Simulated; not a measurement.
TiPbO3, relaxation

The command:

```bash
dft run input.yaml --threads 2 --pin off --max-ram 3584MiB --backend cpu --events-out ev --progress --plain --runs-dir out
```

input.yaml:

```yaml
crystal:
  lattice:
    - [2.928182, 2.931662, 0.0]
    - [2.928182, -2.931662, 0.0]
    - [0.0, 0.0, -4.110392]
  atoms:
    - { symbol: Pb, position: [0.0, 0.0, 0.0] }
    - { symbol: O, position: [0.482, 0.038, 0.5] }
    - { symbol: O, position: [0.962, 0.518, 0.5] }
    - { symbol: O, position: [0.48, 0.52, 0.0] }
    - { symbol: Ti, position: [0.469, 0.531, 0.5], spin: 1, spin_axis: [0.0, 0.0, -1.0] }
  symmetry: { tolerance: 0.0003 }
kpoints:
  mp_grid: { grid: [4, 4, 5], shift: [0, 0, 0] }
magnetization:
  noncollinear: true
  spin_orbit: true
scf:
  occupations: { method: fermi_dirac }
  lower_state_search: "off"
hamiltonian:
  pseudopotentials: { kind: paw_fr }
  xc: pbe
basis:
  ecutwfc: 420
  fft_grid_basis: typed
relax:
  max_steps: 40
output:
  forces: true
  stress: true
  eigenvalues: true
  bader: true
  populations: true
  elf: true
  write_potential: true
  volumetric_format: npy
  dos:
    e_range: [-12, 8]
    de: 0.05
    projected: { site_lists: { O: [O], Pb: [Pb], Ti: [Ti] } }
    method: { smearing: { sigma: 0.1, scheme: gaussian } }
  write_density: true
checkpoint:
  read: saved_state
```

Origin of the cell: a known structure type with other elements, at an estimated volume, so it need not be a known compound.

The smearing width isn't typed, so it takes its default of 0.1 eV.

The saved state is a converged single point of the same cell.

Steps:

| step | ΔF (meV/atom) | max force component (eV/Å) | SCF iterations | step was |
| --- | --- | --- | --- | --- |
| 1 | 0.0 | 0.761 | 11 | accepted |
| 2 | -4.7 | 0.686 | 8 | accepted |
| 3 | -17.5 | 0.373 | 7 | accepted |
| 4 | -22.4 | 0.593 | 6 | accepted |
| 5 | -28.9 | 0.774 | 6 | accepted |
| 6 | -35.8 | 0.941 | 6 | accepted |
| 7 | -41.3 | 1.097 | 6 | accepted |
| 8 | -49.8 | 1.238 | 6 | accepted |
| 9 | -75.3 | 1.320 | 6 | accepted |
| 10 | -59.6 | 1.634 | 7 | rejected |
| 11 | -99.3 | 0.285 | 9 | accepted |
| 12 | -100.0 | 0.174 | 8 | accepted |
| 13 | -100.2 | 0.012 | 7 | accepted |
| 14 | -100.2 | 0.000 | 4 | accepted |

Before:

Space group Amm2 (No. 38); the run's cell has a = 4.144 Å, b = 4.144 Å, c = 4.110 Å, α = 90.00°, β = 90.00°, γ = 90.07°. Shortest distances: O–Ti 2.04 Å, O–O 2.81 Å, O–Pb 2.81 Å, Pb–Ti 3.43 Å.

The relaxed structure.

Space group Amm2 (No. 38); the run's cell has a = 4.144 Å, b = 4.144 Å, c = 4.110 Å, α = 90.00°, β = 90.00°, γ = 90.07°. Shortest distances: O–Ti 1.82 Å, O–Pb 2.34 Å, O–O 2.90 Å, Pb–Ti 3.39 Å.

```yaml
crystal:
  lattice:
    - [2.92818, 2.93166, 0.00000]
    - [2.92818, -2.93166, 0.00000]
    - [0.00000, 0.00000, -4.11039]
  atoms:
    - { symbol: Pb, position: [0.04779, 0.95221, 0.00000] }
    - { symbol: O, position: [0.44731, 0.05723, 0.50000] }
    - { symbol: O, position: [0.94277, 0.55269, 0.50000] }
    - { symbol: O, position: [0.44677, 0.55323, 0.00000] }
    - { symbol: Ti, position: [0.50836, 0.49164, 0.50000] }
```

```
Free energy lowered by  : 100.2 meV/atom
Final pressure          : -7.03 GPa
Relaxation steps listed : 14
```

Caveats: a starting moment was lost; the SCF threshold is looser than advised for a stress; the relaxation held the start's symmetry, so the end may be a saddle point.

The run took 7.7 min on 2 threads of Arm Neoverse V1, on a shared host, peak memory 0.72 GiB, from a saved density.
